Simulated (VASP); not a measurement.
# In2GaAs3 (Cmmm) in VASP: a series of runs, part 2 of 2

VASP 6.6.1. The steps go on from the part before.

## 3. Relaxation of cell and atoms, PBE

This run uses another cell than the first one, of 24.90 Å³/atom, 1.018 times its volume.

The input, INCAR:

```
SYSTEM = In2GaAs3
ALGO     = Fast           ! electronic algorithm
EDIFF    = 1E-4           ! SCF threshold, eV
EDIFFG   = -0.08          ! ionic threshold
ENCUT    = 520            ! plane-wave cutoff, eV
GGA      = PE             ! functional
IBRION   = 2              ! ionic algorithm
ISIF     = 3              ! what is computed and relaxed
ISMEAR   = 0              ! smearing method
LASPH    = .True.         ! aspherical terms in the spheres
LCHARG   = .False.        ! write CHGCAR
LREAL    = .False.        ! projectors in reciprocal space
LWAVE    = .False.        ! write WAVECAR
NELM     = 60             ! most SCF steps
NSW      = 24             ! ionic steps
PREC     = Normal         ! precision mode
SIGMA    = 0.15           ! smearing width, eV
```

The input, KPOINTS:

```
k-points
0
Gamma
  4 4 2
  0 0 0
```

The input, POSCAR:

```
In2GaAs3
1.0
    4.3109450500      0.0000000000      0.0000000000
   -2.1554725300      3.7333879300      0.0000000000
    0.0000000000      0.0000000000      9.2825774100
In Ga As
2 1 3
Direct
    0.3333333300      0.6666666700      0.2422890100
    0.3333333300      0.6666666700      0.7577109900
    0.0000000000      0.0000000000      0.0000000000
    0.0000000000      0.0000000000      0.5000000000
    0.6666666700      0.3333333300      0.0000000000
    0.6666666700      0.3333333300      0.5000000000
```

Potentials or basis: VASP PAW PBE potentials, release 64 (In_d, Ga_d, As).

Started as:

```bash
$ cat potpaw_PBE.64/In_d/POTCAR potpaw_PBE.64/Ga_d/POTCAR potpaw_PBE.64/As/POTCAR > POTCAR
$ mpirun -np 1 vasp_std > vasp.out
```

OUTCAR:

```text
SYSTEM = In2GaAs3
   EDIFF = 1E-4
   EDIFFG = -0.08
   ENCUT = 520
   GGA = PE
   IBRION = 2
   ISIF = 3
   ISMEAR = 0
   LASPH = .True.
   LREAL = .False.
   NELM = 60
   NSW = 24
   PREC = Normal

 ion  position               nearest neighbor table
   1  0.333  0.667  0.242-   5 3.35   5 3.35   3 3.35   3 3.35   3 3.35   5 3.35   6 3.45   6 3.45
                             4 3.45   4 3.45   4 3.45   6 3.45
   2  0.333  0.667  0.758-   5 3.35   5 3.35   3 3.35   3 3.35   3 3.35   5 3.35   6 3.45   6 3.45
                             4 3.45   4 3.45   4 3.45   6 3.45
   3  0.000  0.000  0.000-   5 2.49   5 2.49   5 2.49   1 3.35   2 3.35   1 3.35   2 3.35   1 3.35
                             2 3.35
   4  0.000  0.000  0.500-   6 2.49   6 2.49   6 2.49   1 3.45   2 3.45   1 3.45   2 3.45   1 3.45
                             2 3.45
   5  0.667  0.333  0.000-   3 2.49   3 2.49   3 2.49   2 3.35   1 3.35   2 3.35   1 3.35   1 3.35
                             2 3.35
   6  0.667  0.333  0.500-   4 2.49   4 2.49   4 2.49   2 3.45   1 3.45   2 3.45   1 3.45   1 3.45
                             2 3.45

  LATTYP: Found a hexagonal cell.
 ALAT       =     4.3109450500
 C/A-ratio  =     2.1532581145

  Lattice vectors:

 A1 = (   4.3109450500,   0.0000000000,   0.0000000000)
 A2 = (  -2.1554725300,   3.7333879300,   0.0000000000)
 A3 = (   0.0000000000,   0.0000000000,   9.2825774100)

Analysis of symmetry for initial positions (statically):
=====================================================================
 Subroutine PRICEL returns:
 Original cell was already a primitive cell.

 Routine SETGRP: Setting up the symmetry group for a
 hexagonal supercell.

 Subroutine GETGRP returns: Found 12 space group operations
 (whereof 12 operations were pure point group operations)
 out of a pool of 24 trial point group operations.

The static configuration has the point symmetry D_3h.

Analysis of symmetry for dynamics (positions and initial velocities):
=====================================================================
 Subroutine PRICEL returns:
 Original cell was already a primitive cell.

 Routine SETGRP: Setting up the symmetry group for a
 hexagonal supercell.
[... 137 lines left out ...]

 number of electron      53.9999968 magnetization

 Free energy of the ion-electron system (eV)
  ---------------------------------------------------
  ext. energy  EPLUGINS =         0.00000000
  ---------------------------------------------------
  free energy    TOTEN  =       -21.00736054 eV

  energy without entropy =      -20.98245472  energy(sigma->0) =      -20.99490763

------------------------ aborting loop because EDIFF is reached ----------------------------------------

  FORCE on cell =-STRESS in cart. coord.  units (eV):
  Direction    XX          YY          ZZ          XY          YZ          ZX
  --------------------------------------------------------------------------------------
  -------------------------------------------------------------------------------------
  Total        5.8386591      5.8386591     -0.9469935     -0.0000000      0.0000000      0.0000000
  in kB       62.6151627     62.6151628    -10.1557827     -0.0000001      0.0000000      0.0000000
  external PRESSURE =      38.3581809 kB  Pullay stress =       0.0000000 kB
[... 101 lines left out ...]
  FREE ENERGIE OF THE ION-ELECTRON SYSTEM (eV)
  ---------------------------------------------------
  free  energy   TOTEN  =       -21.2339008065 eV

  energy  without entropy=      -21.2043964914  energy(sigma->0) =      -21.21914865

 E-fermi :   4.7943     XC(G=0):  -9.4844

 val. band max:        4.7321269839   @ k =   0.2500   0.2500   0.5000
 cond. band min:       4.8104375894   @ k =   0.2500   0.0000   0.5000
 fundamental gap:      0.0783106055
 Fermi energy:         4.7943409909

 k-point     1 :       0.0000    0.0000    0.0000
  band No.  band energies     occupation
      1     -10.4090      2.00000
      2     -10.3635      2.00000
      3     -10.3635      2.00000
      4     -10.3462      2.00000
      5     -10.3462      2.00000
      6      -9.6996      2.00000
[... 269 lines left out ...]
     31       6.5991      0.00000
     32       8.0212      0.00000

[... ionic steps 4 to 12 ...]

--------------------------------------- Ionic step       13  -------------------------------------------

 number of electron      54.0000067 magnetization

------------------------ aborting loop because EDIFF is reached ----------------------------------------
[... 75 lines left out ...]
--------------------------------------- Ionic step       15  -------------------------------------------

 number of electron      54.0000074 magnetization

 Free energy of the ion-electron system (eV)
  ---------------------------------------------------
  ext. energy  EPLUGINS =         0.00000000
  ---------------------------------------------------
  free energy    TOTEN  =       -21.34010242 eV

  energy without entropy =      -21.30984242  energy(sigma->0) =      -21.32497242

 E-fermi :   5.2597     XC(G=0):  -9.7852

 val. band max:        5.0655385421   @ k =   0.0000   0.0000   0.5000
 cond. band min:       5.2674348088   @ k =   0.2500   0.0000   0.5000
 fundamental gap:      0.2018962667
 Fermi energy:         5.2596984856

 k-point     1 :       0.0000    0.0000    0.0000
  band No.  band energies     occupation
      1     -10.0097      2.00000
      2      -9.9517      2.00000
      3      -9.9517      2.00000
      4      -9.9438      2.00000
      5      -9.9438      2.00000
      6      -9.1997      2.00000
[... 302 lines left out ...]
  FREE ENERGIE OF THE ION-ELECTRON SYSTEM (eV)
  ---------------------------------------------------
  free  energy   TOTEN  =       -21.3401024221 eV

  energy  without entropy=      -21.3098424154  energy(sigma->0) =      -21.32497242

 reached required accuracy - stopping structural energy minimisation
```

OSZICAR:

```text
N       E                     dE             d eps       ncg     rms          rms(c)
DAV:   1     0.460195751943E+03    0.46020E+03   -0.25455E+04   520   0.207E+03
DAV:   2     0.375390208008E+02   -0.42266E+03   -0.41652E+03   520   0.501E+02
DAV:   3    -0.186458300859E+02   -0.56185E+02   -0.55544E+02   632   0.179E+02
[... 137 lines left out ...]
RMM:   3    -0.213347526321E+02   -0.88568E-02   -0.20421E-01   618   0.322E+00    0.385E-01
RMM:   4    -0.213397027969E+02   -0.49502E-02   -0.51734E-02   758   0.150E+00    0.499E-01
RMM:   5    -0.213401073155E+02   -0.40452E-03   -0.49490E-03   655   0.483E-01    0.739E-01
RMM:   6    -0.213400656981E+02    0.41617E-04   -0.21549E-03   553   0.428E-01    0.804E-02
RMM:   7    -0.213401024221E+02   -0.36724E-04   -0.79944E-04   457   0.216E-01
  15 F= -.21340102E+02 E0= -.21324972E+02  d E =-.398726E-01
```

CONTCAR:

```text
In2GaAs3
   1.00000000000000
     4.5465319824274806   -0.0000000003209887    0.0000000000000000
    -2.2732659967649669    3.9374121988372464   -0.0000000000000000
     0.0000000000000000    0.0000000000000000    8.3303268357192213
  In              Ga              As
     2     1     3
Direct
     0.3333333300000021    0.6666666699999979    0.2602442322252592
     0.3333333300000021    0.6666666699999979    0.7397557677747408
     0.0000000000000000    0.0000000000000000    1.0000000000000000
     0.0000000000000000    0.0000000000000000    0.5000000000000000
     0.6666666699999979    0.3333333300000021    1.0000000000000000
     0.6666666699999979    0.3333333300000021    0.5000000000000000

  0.00000000E+00  0.00000000E+00  0.00000000E+00
  0.00000000E+00  0.00000000E+00  0.00000000E+00
  0.00000000E+00  0.00000000E+00  0.00000000E+00
  0.00000000E+00  0.00000000E+00  0.00000000E+00
  0.00000000E+00  0.00000000E+00  0.00000000E+00
  0.00000000E+00  0.00000000E+00  0.00000000E+00
```

Run time: 4.1 min. Hardware: 1 thread of Intel Xeon Platinum 8488C (Sapphire Rapids), shared host; peak memory 0.2 GiB.

What came out:

| Item | Value |
| --- | --- |
| Free energy | -21.3401 eV |
| Relaxed volume | 24.85 Å³/atom |
| Relaxed cell | a = 4.547 Å, b = 4.547 Å, c = 8.330 Å, α = 90.00°, β = 90.00°, γ = 120.00° |
| Space group after relaxing (to 0.05 Å) | P-6m2 (No. 187) |
| Energy gained by relaxing | 55.5 meV/atom |
| Ionic steps | 15 |
| Pressure after relaxing | 0.2 GPa |
| Largest force after relaxing | 0.062 eV/Å |
| Band gap on the k mesh | none (metal or under the smearing width) |

Forces on the atoms (eV/Å):
```
In   0.000  0.000  0.062
In   0.000  0.000 -0.062
Ga   0.000  0.000  0.000
As   0.000  0.000  0.000
As   0.000  0.000  0.000
As   0.000  0.000  0.000
```

Step by step:
| step | energy change (eV) | largest force (eV/Å) | pressure (GPa) | volume (Å³) |
| --- | --- | --- | --- | --- |
| 1 | 0.0000 | 0.0079 | 3.84 | 149.40 |
| 2 | -0.2219 | 0.0577 | -1.30 | 162.51 |
| 3 | -0.2265 | 0.0505 | -0.88 | 160.56 |
| 4 | -0.2263 | 0.0483 | -0.56 | 160.27 |
| 5 | -0.2472 | 0.0237 | -0.40 | 158.39 |
| 6 | -0.2805 | 0.1171 | 0.10 | 152.69 |
| 7 | -0.2822 | 0.1320 | 0.11 | 151.11 |
| 8 | -0.2763 | 0.2431 | 0.66 | 147.95 |
| 9 | -0.2816 | 0.2505 | 0.40 | 150.09 |
| 10 | -0.2914 | 0.1451 | -0.08 | 150.94 |
| 11 | -0.2929 | 0.1873 | -1.43 | 151.69 |
| 12 | -0.2929 | 0.2972 | -0.34 | 151.34 |
| 13 | -0.3027 | 0.1747 | -0.08 | 150.87 |
| 14 | -0.3142 | 0.1601 | -0.42 | 150.29 |
| 15 | -0.3327 | 0.0618 | 0.19 | 149.13 |

Final structure:
```xyz
6
Lattice="4.5465 0.0000 0.0000 -2.2733 3.9374 0.0000 0.0000 0.0000 8.3303" Properties=species:S:1:pos:R:3 pbc="T T T"
In    0.0000    2.6249    2.1679
In    0.0000    2.6249    6.1624
Ga    0.0000    0.0000    8.3303
As    0.0000    0.0000    4.1652
As    2.2733    1.3125    8.3303
As    2.2733    1.3125    4.1652
```

Caveat: the k mesh is coarse (spacing up to 0.42 Å⁻¹), so the values aren't converged; the relaxation stopped at a loose force limit of 0.08 eV/Å, so its end isn't a converged minimum.
